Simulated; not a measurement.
Calculated gradients around a point defect for LiH with oxygen replacing H

Defect: oxygen replacing H, cell charge -1, 54 atoms; a supercell of LiH (rock salt type, Fm-3m) built from a computed structure from the Materials Project (it need not be an observed phase), with the ions relaxed around the defect (PBE).

Space group Fm-3m (No. 225); a = 12.0517 Å.

| site | Wyckoff | site symmetry | x | y | z |
| --- | --- | --- | --- | --- | --- |
| Li1 | 32f | .3m | 0.3339 | 0.8339 | 0.8339 |
| Li2 | 24e | 4m.m | 0.5000 | 0.0000 | 0.8445 |
| Li6 | 48h | m.m2 | 0.8333 | 0.1667 | 0.0000 |
| Li27 | 4a | m-3m | 0.0000 | 0.5000 | 0.5000 |
| O | 4b | m-3m | 0.5000 | 0.0000 | 0.0000 |
| H29 | 48i | m.m2 | 0.6700 | 0.1700 | 0.0000 |
| H32 | 32f | .3m | 0.8333 | 0.1667 | 0.1667 |
| H42 | 24e | 4m.m | 0.0000 | 0.5000 | 0.3338 |

One atom of each set is listed; the run and its k-mesh use a cell of 54 atoms with edges of 8.52, 8.52, 8.52 Å.

The numbers come from a DFT calculation (r2SCAN, plane waves and PAW, scalar-relativistic, 500 eV cutoff, Γ-centred 3×3×3 k-points, Fermi–Dirac smearing 0.01 eV, cell charge -1).

V_zz is the principal component of the electric field gradient with the largest magnitude, η = (V_xx − V_yy)/V_zz and C_Q = eQV_zz/h.

Moments used: Q(17O) = -25.58 mb; Q(7Li) = -40.10 mb; Q(2H) = 2.858 mb.

Question: List the sites by distance from the defect with their parameters.

Answer: The run is not spin-polarised.

| site | atoms alike | distance (Å) | to the next image (Å) | V_zz (10²¹ V/m²) | η | C_Q (MHz) |
| --- | --- | --- | --- | --- | --- | --- |
| O | 1 | 0.00 | 8.52 | 0.00 | – | 0 |
| Li2 | 6 | 1.87 | 7.32 | -0.26 | 0.00 | 0.257 |
| H29 | 12 | 2.90 | 5.62 | 0.015 | 0.86 | 0.001 |
| Li1 | 8 | 3.47 | 6.03 | 0.015 | 0.00 | -0.015 |
| H42 | 6 | 4.02 | 6.35 | -0.045 | 0.00 | -0.003 |
| Li6 | 12 | 4.49 | 4.49 | 0.028 | 0.42 | -0.027 |
| H32 | 8 | 4.92 | 4.92 | <0.005 | – | ≈0 |
| Li27 | 1 | 6.03 | 6.03 | 0.00 | – | 0 |

In the pure host every site is cubic and has no gradient, so all of these come from the defect and its images; values under about 0.05 can also be noise of the relaxation.

The impurity has 6 Li at 1.87 Å.

The defect repeats with the cell of 54 atoms, so it feels its images. Li6, H32 and Li27 lie about as near to a second image as to the first, so V_zz and η there (zeros too) aren't those beside a lone defect. The relaxation keeps the site symmetry m-3m of the start, so the impurity can't leave its site; a start off the site could end lower. A uniform background compensates the cell's charge. With these PAW files V_zz is typically within 2 to 3 % of all-electron values, but misses above 10 % occur on Li.

Cost: the run behind this (54 atoms in its input) needed 70 s of wall time on one thread of Arm Neoverse V1. The command was `dft run input.yaml --threads 1 --pin off --max-ram 3072MiB --backend cpu --events-out ev --progress --plain --runs-dir out`. The machine was shared, and the program was a development build.
